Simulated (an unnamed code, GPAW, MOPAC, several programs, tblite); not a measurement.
Many methods on one cell: SrBr2 (2H monolayer)

A free-standing 2H monolayer of SrBr2, relaxed with r2SCAN in the unnamed code, was computed with several methods. The sheet's in-plane cell has a = 4.345 Å, b = 4.345 Å (γ = 120.0°), and its outermost atoms lie 3.60 Å apart along the normal. Sr is surrounded by 6 Br at 3.09 Å; Br is surrounded by 3 Sr at 3.09 Å. The cell comes from a prototype generator: it can be a known phase or a hypothetical one. Spin polarisation is off.

```
Sr Br
1.0
     4.34502    0.00000    0.00000
    -2.17251    3.76290    0.00000
     0.00000    0.00000   31.67880
Sr Br
1 2
Direct
  0.33333 0.66667 0.28410
  0.66667 0.33333 0.34086
  0.66667 0.33333 0.22734
```
The sheet repeats along a and b alone.

Gaps and times are for a single point on this cell. Times are rough, from shared hosts (Arm Neoverse V2), and each method has its own mesh and cell size. PM6 (MOPAC), PM7 (MOPAC), GFN1-xTB (tblite), GFN2-xTB (tblite) treat a cluster of cells at its zone centre, which samples few k points: where these miss a band edge, the gap comes out too large for that reason alone. Gaps from k meshes are read at a limited set of points (mesh, symmetry points, PBE's band edges), so each method's own least gap may be somewhat smaller. xTB and the PM methods were fitted mostly to molecules, and can miss a solid's gap by electronvolts. Minimal bases can be far off for gaps. d marks a direct gap, i an indirect one (no mark: not told apart).

```
                              method              kind  gap (eV)  atoms computed  processor time
                         PM6 (MOPAC)    semi-empirical      9.22              27               -
                         PM7 (MOPAC)    semi-empirical      8.63              27               -
                   GFN2-xTB (tblite)     tight binding      5.52              27               -
                   GFN1-xTB (tblite)     tight binding      3.91              27               -
light PBE (260 eV and a coarse mesh)  light plane-wave    4.45 i               3           4.5 s
              PBE/single zeta (GPAW)       small basis    4.22 i               3               -
                                 PBE         semilocal    4.44 i               3            25 s
                              r2SCAN         semilocal    4.86 i               3            57 s
```

Against r2SCAN (4.86 eV) and with closed or daggered gaps left aside, the nearest gap at the points sampled is that of light PBE (260 eV and a coarse mesh) (-0.41 eV) and the farthest that of PM6 (MOPAC) (+4.36 eV). r2SCAN is only a yardstick of convenience: semilocal gaps usually lie below measured ones, which GLLB-SC and hybrids aim to mend.

Runs without a result: GLLB-SC (GPAW) (single point).

The runs are scalar-relativistic, without spin-orbit coupling.
